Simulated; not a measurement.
# GdB6 (CaB6 type): zero-pressure volume and bulk modulus with r²SCAN + rVV10

The task here is to estimate one member of a computed series from the others.

Computed with an electronic-structure code (DFT r²SCAN + rVV10 with U = 4 eV on Gd 4f, scalar-relativistic, plane waves, PAW, unless a step's input says otherwise).

3 further runs of the same task are left out: 1 for a known fault of the program, 2 set aside as unsound or not needed.

## The system as given

The structure is cubic, space group Pm-3m (No. 221). Conventional cell: a = 4.112 Å, b = 4.112 Å, c = 4.112 Å, α = 90.00°, β = 90.00°, γ = 90.00°. Around Gd (site symmetry m-3m) lie 24 B at 3.02 Å. B (site symmetry 4mm) is surrounded by 5 B at 1.64 to 1.75 Å.

Structure file:

```cif
data_structure
_symmetry_space_group_name_H-M 'P 1'
_symmetry_Int_Tables_number 1
_cell_length_a 4.1120
_cell_length_b 4.1120
_cell_length_c 4.1120
_cell_angle_alpha 90.000
_cell_angle_beta 90.000
_cell_angle_gamma 90.000
_cell_volume 69.53
loop_
_atom_site_label
_atom_site_type_symbol
_atom_site_fract_x
_atom_site_fract_y
_atom_site_fract_z
_atom_site_occupancy
Gd1 Gd 0.00000 0.00000 0.00000 1
B1 B 0.19911 0.50000 0.50000 1
B2 B 0.80089 0.50000 0.50000 1
B3 B 0.50000 0.50000 0.19911 1
B4 B 0.50000 0.50000 0.80089 1
B5 B 0.50000 0.19911 0.50000 1
B6 B 0.50000 0.80089 0.50000 1
```

An earlier run on this cell at PBE+U (U_eff = 6 eV on Gd 4f) gave -0.24 GPa at 9.933 Å³/atom (6×6×6 mesh), no gap, moments in the atoms' spheres Gd 7.05 μB.

Set-up of the first run:

File input.yaml:

```yaml
crystal:
  lattice:
    - [4.112005265, 0.0, 0.0]
    - [0.0, 4.112005265, 0.0]
    - [0.0, 0.0, 4.112005265]
  atoms:
    - { symbol: Gd, position: [0.0, 0.0, 0.0], spin: 7.75 }
    - { symbol: B, position: [0.1991104976, 0.5, 0.5] }
    - { symbol: B, position: [0.8008895024, 0.5, 0.5] }
    - { symbol: B, position: [0.5, 0.5, 0.1991104976] }
    - { symbol: B, position: [0.5, 0.5, 0.8008895024] }
    - { symbol: B, position: [0.5, 0.1991104976, 0.5] }
    - { symbol: B, position: [0.5, 0.8008895024, 0.5] }
basis:
  ecutwfc: 500
  ecutrho_ratio: 4
kpoints:
  mp_grid: { grid: [6, 6, 6] }
hamiltonian:
  xc: r2scan
  dispersion: rvv10
  hubbard: { sites: [{ species: Gd, l: f, u_eff: 4.0 }] }
scf:
  occupations: { method: gaussian, width: 0.05 }
  lower_state_search: "off"
output:
  forces: true
  stress: true
  eigenvalues: true
  populations: true
magnetization:
  spin_polarized: true
relax:
  f_tol: 0.02
  max_steps: 40
checkpoint:
  read: start.run
  write: ck
  compress: false
  write_wavefunctions: false
  write_every: 100000
```

start.run holds the state of a PBE+U run on this cell.

Launch:

```
$ dft run input.yaml --threads 8 --pin off --max-ram 12288MiB --backend cpu --events-out ev --progress --plain --runs-dir out
```

Among the steps run: At the given cell; Stepping to 9.790 Å³/atom; Stepping to 9.814 Å³/atom; Volume × 0.98 of the new zero; Volume × 1.02 of the new zero; Volume × 0.96 of the new zero; Volume × 1.04 of the new zero.

One table of the session follows, with a row left open; its other results are not shown here.

It belongs to the step «Energy and pressure against volume». 

```
volume (Å³/atom)  energy (meV/atom)  pressure (GPa)
           9.421               9.52            7.97
           9.617                  ?               ?
           9.814               0.00            0.00
          10.010               2.15           -3.47
          10.206               8.36           -6.64
```

**Question.** Estimate the row for volume (Å³/atom) = 9.617.

Worked estimate for «energy (meV/atom)». A straight line through the neighbours (9.421, 9.52) and (9.814, 0.00) gives 9.52 + (0.00 − 9.52) × (9.617 − 9.421) / (9.814 − 9.421) = 4.77; a parabola fitted to 3 rows on both sides gives 2.47.

As computed: energy (meV/atom): 2.32; pressure (GPa): 3.81. In «energy (meV/atom)» the line misses by +2.45 and the parabola by +0.15.

To keep in mind: Warnings in the runs' records: stress scf threshold loose, filled band counts differ across k points.

Cost: 8 of the runs behind this (inputs of 7 atoms) took 2.9 to 9.7 s of wall time each (median 8.5 s), on 8 threads of Arm Neoverse V2. Among them: PBE+U relaxation, 2.9 s. The hosts were shared with other jobs. The program was a development build.
